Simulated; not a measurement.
An input (plane waves, PAW) for PbF2, relaxed from a CdCl2-type start to space group Fm-3m (read at 0.02 Å) that has something wrong with it:

```yaml
crystal:
  lattice:
    - [2.121084189379, 1.224608527712, 3.4660246807]
    - [-2.121084189379, 1.224608527712, 3.4660246807]
    - [0.0, -2.449217055424, 3.4660246807]
  atoms:
    - { symbol: Pb, position: [0.0, 0.0, 0.0] }
    - { symbol: F, position: [0.2499510902, 0.2499510902, 0.2499510902] }
    - { symbol: F, position: [0.7500489098, 0.7500489098, 0.7500489098] }
basis:
  ecutwfc: 420
  ecutrho_ratio: 4
kpoints:
  mp_grid: { grid: [10, 10, 10] }
hamiltonian:
  xc: pbe
scf:
  occupations: { method: gaussian, width: 0.05 }
  max_iter: 50
output:
  forces: true
  stress: true
total_charge: 10
```

Launched as:
```sh
dft run input.yaml --threads 2 --pin off --max-ram 2662MiB --backend cpu --events-out ev --progress --plain --runs-dir out
```

What the program printed:

```
SCF iter   1: F=—  HF=-13540.973685 eV  |F-HF|=—  |Δ(HF+E_count)|=         —  Δρ=4.75e-1  dr2=1.14e2
SCF iter   2: F=—  HF=-13644.049942 eV  |F-HF|=—  |Δ(HF+E_count)|=    1.03e2  Δρ=1.09e0  dr2=7.24e2  recentre
SCF iter   3: F=—  HF=-13509.864253 eV  |F-HF|=—  |Δ(HF+E_count)|=    1.34e2  Δρ=2.89e-1  dr2=5.60e1
SCF iter   4: F=—  HF=-13490.168642 eV  |F-HF|=—  |Δ(HF+E_count)|=    1.97e1  Δρ=1.89e-1  dr2=2.38e1
SCF iter   5: F=—  HF=-13535.156128 eV  |F-HF|=—  |Δ(HF+E_count)|=    4.50e1  Δρ=9.53e-1  dr2=5.73e2  recentre
SCF iter   6: F=—  HF=-13487.889510 eV  |F-HF|=—  |Δ(HF+E_count)|=    4.73e1  Δρ=1.80e-1  dr2=2.04e1
SCF iter   7: F=—  HF=-13484.909535 eV  |F-HF|=—  |Δ(HF+E_count)|=    2.98e0  Δρ=1.40e-1  dr2=1.15e1
SCF iter   8: F=—  HF=-13484.594534 eV  |F-HF|=—  |Δ(HF+E_count)|=   3.15e-1  Δρ=1.21e-1  dr2=9.30e0
...
SCF iter  28: F=—  HF=-13483.914858 eV  |F-HF|=—  |Δ(HF+E_count)|=   1.04e-4  Δρ=1.18e-4  dr2=9.54e-6
SCF iter  29: F=—  HF=-13483.914857 eV  |F-HF|=—  |Δ(HF+E_count)|=   1.18e-7  Δρ=5.02e-5  dr2=1.49e-6
SCF iter  30: F=—  HF=-13483.914857 eV  |F-HF|=—  |Δ(HF+E_count)|=   2.48e-8  Δρ=2.22e-5  dr2=3.13e-7
SCF iter  31: F=-13483.914857 eV  HF=-13483.914857 eV  |F-HF|=1.72e-8  |Δ(HF+E_count)|=   5.33e-9  Δρ=5.40e-6  dr2=1.94e-8
```

```
SCF 1 converged in 31 iterations: F = -13483.914857 eV  dr2 = 1.94e-8
SCF converged after 31 iterations
Free energy (F): -13483.914857 eV
E sigma→0 (E₀):  -13483.888929 eV
Entropy (-TS):   -0.051857 eV (-17.286 meV/atom)
Fermi energy:    -15.140038 eV
--- Forces (eV/Å), atoms counted from 1 ---
  atom   1  Pb     0.00000000     0.00000000     0.00000000
  atom   2  F      0.00000000     0.00000000    -0.02003688
  atom   3  F      0.00000000     0.00000000     0.02003688
--- Stress (GPa, compression-positive) ---
      -30.345253       0.000000       0.000000
        0.000000     -30.345253       0.000000
        0.000000       0.000000     -30.362544
  P = ⅓ Tr σ = -30.3510 GPa (-303.510 kbar)
```

What is wrong with it?

A charge that the system can't hold. Against the sound input: total_charge: 10 (the cap on iterations is only a precaution).

The run converged all the same; its pressure of -30 GPa shows the fault against the sound run's. The net charge is balanced by a uniform background. Run time: 9.3 s on 2 threads of Arm Neoverse V1, with other jobs on the host, peak memory 0.4 GiB. The run before the change (PBE, 420 eV, 10×10×10 mesh) gave:

| run | P (GPa) | gap on the mesh (eV) | cell moment (μB) | largest force component (eV/Å) |
| --- | --- | --- | --- | --- |
| sound | 0.0 | 4.43 | – | 0.000 |
| spoiled | -30.4 | metal | – | 0.020 |

The start was a prototype's sites filled with these elements; the Crystallography Open Database holds the compound in this structure.

Of that run: Kohn–Sham gaps of semilocal functionals lie under measured ones, often by a third or more.
